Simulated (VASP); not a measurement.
# Mn: relaxation of cell and atoms with PBE

The system is Mn.

```xyz
2
Lattice="0.0000 2.4595 2.4595 2.4595 0.0000 2.4595 2.4595 2.4595 0.0000" Properties=species:S:1:pos:R:3 pbc="T T T"
Mn    2.4595    2.4595    2.4595
Mn    3.6892    3.6892    3.6892
```

The cell was built by a generator and needn't be a form met in nature.

* Program: VASP 6.6.1
* Task: relaxation of cell and atoms
* Functional: PBE
* Potentials or basis: VASP PAW PBE potentials, release 64 (Mn_pv)
* Cutoff: 600 eV
* k mesh: 14 × 14 × 14
* Occupations: gaussian, width 0.1 eV
* Spin: no spin polarisation
* Dipole correction: no
* Further INCAR settings: ALGO = Fast; EDIFF = 1e-06; IBRION = 2; EDIFFG = -0.01; NSW = 100; ISIF = 3

```
Relaxed volume                         : 15.22 Å³/atom
Relaxed cell                           : a = 3.505 Å, b = 3.505 Å, c = 3.505 Å, α = 60.00°, β = 60.00°, γ = 60.00°
Space group after relaxing (to 0.05 Å) : Fd-3m (No. 227)
Energy gained by relaxing              : 3.7 meV/atom
Ionic steps                            : 3
Pressure after relaxing                : 0.1 GPa
Band gap on the k mesh                 : none (metal or under the smearing width)
```

Step by step:
```csv
step,energy change (eV),largest force (eV/Å),pressure (GPa),volume (Å³)
1,0.0000,0.0000,3.78,29.76
2,0.0027,0.0000,-3.74,31.29
3,-0.0075,0.0000,0.10,30.44
```

Final structure:
```xyz
2
Lattice="0.0000 2.4782 2.4782 2.4782 0.0000 2.4782 2.4782 2.4782 0.0000" Properties=species:S:1:pos:R:3 pbc="T T T"
Mn    2.4782    2.4782    2.4782
Mn    3.7173    3.7173    3.7173
```

Levels at points of the mesh, in eV from the Fermi level:
```csv
k point,band 9,band 10,band 11,band 12,band 13,band 14,band 15,band 16,band 17
"(0.00, 0.00, 0.00)",-2.08,-1.69,-1.69,-1.69,0.43,0.43,0.43,2.25,2.25
"(0.50, 0.00, 0.00)",-1.95,-1.95,-1.72,-1.72,-0.45,1.07,1.07,1.96,1.96
"(0.50, 0.50, 0.00)",-1.63,-1.63,-0.61,-0.61,0.07,0.07,2.17,2.17,3.53
```

Run time: 81 s on 1 thread of Intel(R) Xeon(R) 6975P-C (Granite Rapids), with other jobs on the host, peak memory 0.18 GiB.

Caveat: the run has no spin polarisation. Spin polarisation is off, so any magnetic state and its effect on volume and gap are missing.
